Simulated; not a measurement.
An input:

```yaml
crystal:
  lattice:
    - [2.8682990688, 0.0, 0.0]
    - [-1.4341495344, 2.4840198592, 0.0]
    - [0.0, 0.0, 9.5538130339]
  atoms:
    - { symbol: Au, position: [0.0, 0.0, 1.0] }
    - { symbol: Au, position: [0.0, 0.0, 0.5] }
    - { symbol: Au, position: [0.3333333333, 0.6666666667, 0.25] }
    - { symbol: Au, position: [0.6666666667, 0.3333333333, 0.75] }
hamiltonian:
  xc: pbesol
  pseudopotentials:
    kind: paw
    paw:
      Au: "pseudopotentials/Au.paw"
basis:
  ecutwfc: 420
  fft_grid_basis: typed
kpoints:
  mp_grid: { grid: [17, 17, 5], shift: [0, 0, 0] }
magnetization:
  spin_polarized: false
scf:
  occupations: { method: fermi_dirac, width: 0.1 }
output:
  write_density: true
  write_potential: true
  elf: true
  volumetric_format: npy
```

and its output:

```
Warning: the record states the generating functional pbe (its physics header spells it `PBE`), which answers neither for hamiltonian.xc's functional nor for the pbesol family's — results may be inconsistent (PPs are generated against a specific XC)
Engine: dft, x86_64-unknown-linux-gnu
Pseudopotentials: kind: paw
Pseudopotential: Au, paw, valence charge 19, recommended cutoff 420 eV (normal) 
Functional definition: PBEsol
  exchange = pbesol_x
  correlation = pbesol_c
Crystal: 4 atoms, lattice volume = 68.070 Å³
Basis set: ecut = 420 eV, 1327 PW (Γ)
Bands: 46, of which v1, the nominal top of the filled ones, is band 38 counted from 1 (37 counted from 0)
Symmetry: 24 space group operations
Space group: P63/mmc (ITA 194), of the structure as read, at distance tolerance 4.1e-5 Å
k-points: 99 of 1445
Non-local potential: Au, projectors of the file, l = 0: 3, l = 1: 2, l = 2: 2, l = 3: 1
PAW form: soft (Blöchl's): semilocal exchange-correlation on the pseudo side does not see the compensation charge
PAW frozen core: Au, regenerated for the run's functional, and the local potential with it (the file was generated under x = pbe(κ = 0.804, μ = 0.2195149727645171), c = pbe(β = 0.06672455060314922))
PAW one-centre angular grid: Au, 590 points (default); XC on 64 Gauss nodes
Initial density: superposition of atomic densities (neutral atoms: chi_scale 0, normalization atom), corrected by the library's trained network
Initial wavefunctions: pseudopotential atomic-orbital guess
Functional: x = pbesol(κ = 0.804, μ = 0.12345679012345678), c = pbesol(β = 0.046)
SCF iter   1: F=—  HF=-52028.414293 eV  |F-HF|=—  |Δ(HF+E_count)|=         —  Δρ=6.64e-3  dr2=2.78e-2  ethr=1.77e-3  ⟨swp⟩=6.0  Hψ=15074  notcnv=0  defer=83
SCF iter   2: F=—  HF=-52028.409617 eV  |F-HF|=—  |Δ(HF+E_count)|=   4.68e-3  Δρ=2.92e-3  dr2=4.87e-3  ethr=3.66e-5  ⟨swp⟩=2.4  Hψ=7490  notcnv=0  defer=91
SCF iter   3: F=—  HF=-52028.408239 eV  |F-HF|=—  |Δ(HF+E_count)|=   1.38e-3  Δρ=6.32e-4  dr2=1.33e-4  ethr=6.40e-6  ⟨swp⟩=2.0  Hψ=6125  notcnv=0  defer=91
SCF iter   4: F=—  HF=-52028.408271 eV  |F-HF|=—  |Δ(HF+E_count)|=   3.16e-5  Δρ=1.05e-4  dr2=4.06e-6  ethr=1.75e-7  ⟨swp⟩=2.2  Hψ=7389  notcnv=0  defer=91
SCF iter   5: F=—  HF=-52028.408277 eV  |F-HF|=—  |Δ(HF+E_count)|=   6.17e-6  Δρ=2.26e-5  dr2=3.72e-7  ethr=5.34e-9  ⟨swp⟩=2.6  Hψ=7914  notcnv=0  defer=91
SCF iter   6: F=-52028.408277 eV  HF=-52028.408277 eV  |F-HF|=3.84e-8  |Δ(HF+E_count)|=   2.75e-8  Δρ=6.97e-6  dr2=5.28e-8  ethr=1.32e-10  ⟨swp⟩=6.9  Hψ=12683  notcnv=0
SCF 1 converged in 6 iterations: F = -52028.408277 eV  dr2 = 5.28e-8
SCF converged after 6 iterations
Free energy (F): -52028.408277 eV
Harris-Foulkes:  -52028.408277 eV  (|F-HF|=3.84e-8)
Internal energy: -52028.374453 eV  (E = F + TS)
E sigma→0 (E₀):  -52028.391365 eV
Entropy (-TS):   -0.033824 eV (-8.456 meV/atom)
Fermi energy:    20.503463 eV
--- Per-component energies (eV) ---
  E_band       = -839.006714
  E_kinetic    = 2418.639480
  E_local      = -6816.730186  (includes V_loc(G=0)·N_el)
  E_nonlocal   = 310.481943
  E_hartree    = 2900.717755
  E_xc         = -906.477097
  E_vxc        = -1098.633762  (∫ρ·V_xc dr)
  E_paw        = -38262.797847  (= ΣΔE_a)
  E_vpaw       = -1454.213113  (= ΣTr[D̂ρ^β])
  E_aug_tail   = 0.005719  (compensation charges beyond the density's cutoff)
  E_ewald      = -11673.452134
  E_core_change = 1.237916  (= ΣΔE_core)
  E_smearing   = -0.033824  (= −TS)
  E_closure    = -0.000000  (closes the sum)
  Σ components = -52028.408277   (vs F -52028.408277, Δ=0.00e0)
--- Band table (eV; the first three rows and the last of 99) ---
  k-point 0: bands = ["-85.0097", "-85.0062", "-85.0014", "-84.9980", "-36.5119", "-36.4109", "-36.4071", "-36.3380", "-36.3380", "-36.3255", "-36.3255", "-36.3204", "-36.3204", "-36.3078", "-36.3078", "-36.3048", "10.5395", "12.2771", "12.2811", "13.0696", "15.6060", "15.6214", "15.6715", "15.7872", "15.7872", "15.8217", "15.8217", "16.0624", "16.0624", "16.1321", "16.1321", "17.0868", "17.0868", "17.5553", "17.5553", "17.8538", "17.8538", "18.4358", "18.4358", "19.3006", "23.2906", "31.1840", "31.2853", "34.7494", "34.8438", "35.8310"]
  k-point 1: bands = ["-85.0094", "-85.0067", "-85.0009", "-84.9982", "-36.5069", "-36.4410", "-36.3769", "-36.3373", "-36.3373", "-36.3282", "-36.3282", "-36.3177", "-36.3177", "-36.3100", "-36.3085", "-36.3085", "10.6242", "11.7616", "12.6990", "13.0656", "15.4947", "15.6478", "15.8052", "15.8052", "15.8417", "15.8417", "15.9990", "16.0357", "16.0357", "16.1016", "16.1016", "17.1284", "17.1284", "17.4865", "17.4865", "17.9423", "17.9423", "18.3931", "18.3931", "18.7560", "23.9938", "29.2943", "32.9724", "34.8352", "34.9842", "35.5051"]
  k-point 2: bands = ["-85.0088", "-85.0078", "-84.9999", "-84.9989", "-36.4923", "-36.4696", "-36.3479", "-36.3352", "-36.3352", "-36.3321", "-36.3321", "-36.3248", "-36.3138", "-36.3138", "-36.3106", "-36.3106", "10.8728", "11.2659", "12.9415", "13.0390", "15.5167", "15.5862", "15.8516", "15.8516", "15.8790", "15.8790", "15.9922", "15.9922", "16.0314", "16.0314", "16.7231", "17.2324", "17.2324", "17.3615", "17.3615", "17.7143", "18.1101", "18.1101", "18.2751", "18.2751", "25.5200", "27.3485", "34.1799", "34.9129", "35.0525", "35.2002"]
  k-point 98: bands = ["-84.9964", "-84.9964", "-84.9916", "-84.9916", "-36.4854", "-36.4835", "-36.4742", "-36.4697", "-36.4516", "-36.4465", "-36.4380", "-36.4302", "-36.3729", "-36.3676", "-36.3623", "-36.3584", "14.3189", "14.3277", "14.5550", "14.6186", "14.9263", "14.9687", "15.1889", "15.2708", "15.7446", "15.8054", "15.8451", "15.9242", "16.7400", "16.7937", "17.3003", "17.3591", "18.1542", "18.2585", "18.4053", "18.4328", "22.9105", "23.2063", "23.3435", "23.6136", "24.7152", "25.1774", "26.5904", "27.2372", "28.0156", "28.3886"]
```

Launched by

```sh
dft run input.yaml --threads 2 --pin off --max-ram 5120MiB --backend cpu --events-out ev --progress --plain --runs-dir out
```

On 2 threads of Intel(R) Xeon(R) Platinum 8259CL CPU @ 2.50GHz (Skylake/Cascade Lake) (shared host) this took about 9.5 s of wall time and 18 s of CPU time.
